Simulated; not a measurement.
## A sheet of Ti₂NCl₂ under strain

A free-standing layer, 5 atoms in a cell of 3.201 × 3.201 Å at 120° (terminated MXene, fcc type), 5.39 Å between its outer nuclei, built from a prototype, its stability not tested in these runs. The program: PBE+D3(BJ), PAW, 420 eV, 12×12×1 mesh. It is strained by x per cent equally along both axes, atoms relaxed; y is the tensile stress along x per length. The small cell can't ripple, as a free sheet would under compression.

```tsv
x (%)	y (N/m)	vacuum level over E_F (eV)
-4.0	-9.17	4.02
-2.0	-5.06	4.14
0.0	0.02	4.26
2.0	4.36	4.38
4.0	8.03	4.50
7.0	?	?
```

Problem. Fit y = c1 x + c2 x² to the other rows, give the stiffness, and predict the missing row.

Solution. Least squares on the rows shown. y = 2.191 x − 0.03868 x². The stiffness C11 + C12 is 100 c1 = 219 N/m, and the parabola would peak at x = 28 %, far outside the rows, so that is no strength. With a term in x³ added, the coefficient of x becomes 2.423, 11 % more, which shows how far this figure hangs on the form. At x = 7.0 the fit asked for gives 13.44 N/m. The run gave 12.41 N/m, so the fit is 1.03 N/m too high, 4.8 % of the span of the series, against an rms of 0.26 N/m on the fitted rows. The row lies outside the fitted range. With a term in x³ added, a fit to the same known rows predicts 9.21 N/m, which misses by about as much or more on the other side: the known rows don't fix the higher terms.

In the withheld run the vacuum level lies 4.66 eV over E_F. Spin polarisation was left out, and a magnetic state may lie lower.

Wall-clock times with 5 atoms in the input, where recorded: PBE+D3(BJ) relaxation (5 runs), 21 to 31 s each on 2 threads (processor not recorded); PBE+D3(BJ) cell relaxation, 39 s on 4 threads of Arm Neoverse N1. Launch command of the longest: `dft run input.yaml --threads 4 --pin off --max-ram 10240MiB --backend cpu --events-out ev --progress --plain --runs-dir out`. The times give a sense of scale, and aren't a controlled comparison. Some hosts were shared with other jobs. The program was a development build.
